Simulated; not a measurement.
BI₃: reading a single point

```
CELL_PARAMETERS angstrom
7.18618 0.00000 0.00000
-3.59309 6.22341 0.00000
0.00000 0.00000 7.69995
ATOMIC_POSITIONS crystal
I 0.33330 0.00000 0.25000
I 0.33330 0.33330 0.75000
I 0.00000 0.33330 0.25000
I 0.66670 0.00000 0.75000
I 0.66670 0.66670 0.25000
I 0.00000 0.66670 0.75000
B 0.33330 0.66670 0.25000
B 0.66660 0.33330 0.75000
```

The numbers come from plane-wave PAW DFT: r2SCAN, no spin polarisation, 500 eV, 4×4×4 Γ-centred k points, gaussian occupations (width 0.02 eV). Nothing was relaxed.

**Band edges.** Within 0.7 eV of the edges, the states project mainly on I p (98 %) below the gap and on I p (40 %), B p (37 %) and B s (18 %) above it.
**Stress.** The pressure is -5.4 GPa (compression positive), so with the atoms held at these fractions the cell would first shrink; the forces are large, so a full relaxation may end otherwise. The principal stresses -8.2, -8.2, 0.1 GPa differ, so its shape would change too.
**Forces.** The largest is on I3 (and as large on other atoms): 2.56 eV/Å, components (1.30, 2.20, 0.00). It makes 0° with the line to a nearest neighbour, B7 at 2.40 Å, pointing towards it.
**Electronic structure.** The gap is 2.39 eV, direct at the points sampled. A semilocal functional usually gives too small a gap.
**Charges.** Bader charges in e: B +0.40, I -0.13. In the mean B gives up most and I takes most.

Origin: a known structure type with other elements, at an estimated volume, so it need not be a known compound. Caveats: no spin-orbit coupling, which can shift this gap by tenths of an eV; atoms or cell far from equilibrium.

Cost: the run behind this (8 atoms in its input) took 93 s (wall time) on one thread (processor not recorded). The program was a development build.
